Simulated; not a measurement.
Theory: DFT PBE, scalar-relativistic, plane waves, PAW. All cells share a 420 eV cutoff and Γ-centred k meshes spaced at most about 0.3 Å⁻¹ (about 0.25 or finer for metals, 2π included). No spin polarisation.

Temperature and zero-point effects are left out.

Question: Which of these relaxed structures of Mg₃SeO is the lowest in energy?
A.

```
Mg Se O
1.0
     5.59993    0.00000    0.00000
    -2.79997    4.84968    0.00000
     0.00000    0.00000    7.98594
Mg Se O
6 2 2
Direct
  0.82459 0.64918 0.75000
  0.82459 0.17541 0.75000
  0.17541 0.35082 0.25000
  0.35082 0.17541 0.75000
  0.64918 0.82459 0.25000
  0.17541 0.82459 0.25000
  0.00000 0.00000 0.00000
  0.00000 0.00000 0.50000
  0.33333 0.66667 0.75000
  0.66667 0.33333 0.25000
```

B.

```
Mg Se O
1.0
     2.84706    1.64375    4.19011
    -2.84706    1.64375    4.19011
     0.00000   -3.28751    4.19011
Mg Se O
3 1 1
Direct
  0.50000 0.83281 0.16719
  0.83281 0.16719 0.50000
  0.16719 0.50000 0.83281
  0.00000 0.00000 0.00000
  0.50000 0.50000 0.50000
```

C.

```
Mg Se O
1.0
     5.60582    0.00000    0.00000
    -2.80291    4.85478    0.00000
     0.00000    0.00000    4.80183
Mg Se O
3 1 1
Cartesian
  3.6726 0.0000 2.4009
  -1.8363 3.1806 2.4009
  0.9666 1.6742 2.4009
  0.0000 0.0000 0.0000
  0.0000 0.0000 2.4009
```

Answer: B. The next of these, C, lies 0.50 eV/atom higher. Forms: B R32; C P-62m; A P6_3/mmc. Counting O or Se atoms around Mg (for each partner element, those within 1.25 times its shortest distance or 1.15 times the sum of covalent radii, where it is the nearest in units of that sum or under 1.3; a plus sign parts groups by distance over the sum of covalent radii): B has Mg 1+2; C has Mg 1+2; A has Mg 2. All come from invented guesses. The lowest form computed isn't among them: it has space group P4mm (No. 99), 23.4 Å³/atom and lies 79 meV/atom below the best shown.

Cells relaxed within their symmetry can be saddle points. Some candidate types were left out of the draw beforehand, so a known form may be missing.
